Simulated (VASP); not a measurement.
Input of a VASP 6.6.1 run:

Contents of INCAR:

```
SYSTEM = CuCl
PREC = Accurate
ENCUT = 600
EDIFF = 1E-6
ISMEAR = 0
SIGMA = 0.1
LREAL = .FALSE.
LASPH = .TRUE.
NELM = 120
ALGO = Normal
ISIF = 2
LWAVE = .FALSE.
LCHARG = .FALSE.
GGA = PE
NBANDS = 16
GGA_COMPAT = .FALSE.
```

The input KPOINTS:

```
Automatic mesh
0
G
  6 6 6
  0 0 0
```

The input POSCAR:

```
CuCl
1.0
    0.0000000000      2.7028500000      2.7028500000
    2.7028500000      0.0000000000      2.7028500000
    2.7028500000      2.7028500000      0.0000000000
Cu Cl
1 1
Direct
    0.0000000000      0.0000000000      0.0000000000
    0.2500000000      0.2500000000      0.2500000000
```

Potentials or basis: VASP PAW PBE potentials, release 64 (Cu, Cl).

Launch:

```console
$ cat potpaw_PBE.64/Cu/POTCAR potpaw_PBE.64/Cl/POTCAR > POTCAR
$ mpirun -np 1 vasp_std > vasp.out
```

Question: Predict the band gap on the k mesh.

Answer: 0.55 eV.

Question: Estimate the pressure.

Answer: 0.6 GPa.

Caveat: semilocal functionals underestimate gaps, and a narrow one can read as zero.

**Measured values to compare with.**

A printed reference work, data compilation reports, for a bulk crystal of CuCl at 4.2 K: band gap 3.399 eV (direct).

A measured gap of CuCl is 3.399 eV (direct; 4.2 K; a printed reference work, data compilation); the calculated 0.55 eV misses it by -2.85 eV. So large a miss can be the level of theory's own, or it may mean another phase, state or a wrong row. The value is that of PBE, without temperature or zero-point motion. Semilocal functionals fall short of measured gaps as a rule.

The PBE single point behind this (2 atoms in its input) took 10 s of wall time on one MPI rank of Intel Xeon Platinum 8259CL (Skylake/Cascade Lake). The host was shared with other jobs, which can slow a run.
